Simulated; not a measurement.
Suppose BaZrO2 takes space group R-3m (No. 166), with Ba on 3b; Zr on 3a; O on 6c.

Computed with an electronic-structure code, DFT PBE, scalar-relativistic, plane waves, PAW. Cutoff 420 eV, Γ-centred mesh, Gaussian smearing, no spin polarisation.

Formation energies are uncorrected and refer to the elements' standard structures at the same level (O₂ as a molecule).

Task: Give the relaxed lattice parameters and positions.

Result:

Space group R-3m:H (No. 166). a = 3.918 Å, b = 3.918 Å, c = 20.408 Å, α = 90.00°, β = 90.00°, γ = 120.00°
```json
{"atom": "Ba", "site": "3b", "symmetry": "-3m", "x": "0.6667", "y": "0.3333", "z": "0.8333"}
{"atom": "Zr", "site": "3a", "symmetry": "-3m", "x": "0.0000", "y": "0.0000", "z": "0.0000"}
{"atom": "O", "site": "6c", "symmetry": "3m", "x": "0.3333", "y": "0.6667", "z": "0.7633"}
```

Ba is surrounded by 6 O at 2.68 Å, 6 Ba at 3.92 Å and 6 Zr at 4.08 Å; Zr is surrounded by 2 O at 1.97 Å, 6 Zr at 3.92 Å and 6 Ba at 4.08 Å; O is surrounded by 1 Zr at 1.97 Å and 3 Ba at 2.68 Å. Another local minimum with the same sites may exist.

Task: Where does its energy lie, and is it a metal?

Result: The formation energy is −2.31 eV/atom and the gap on the 12×12×12 mesh of the 4-atom cell is 0 eV (a metal).

The last run used Gaussian smearing of 0.10 eV. Symmetry constrained the relaxation, so the result can be a saddle point. Another cell of BaZrO2 relaxed alike, in P4/mmm, lies 0.35 eV/atom lower, so this cell isn't the stable form at this level.

Wall-clock times with 4 atoms in the input, where recorded: PBE single point (2 runs), 3.4 to 15 s each; PBE cell relaxation (3 runs), 62 s to 1.7 min each. They ran on one thread of Arm Neoverse V1. Launch command: `dft run input.yaml --threads 1 --pin off --max-ram 2560MiB --backend cpu --events-out ev --progress --plain --runs-dir out`. Each time covers all that its run computed. The hosts were shared, and the program was a development build.
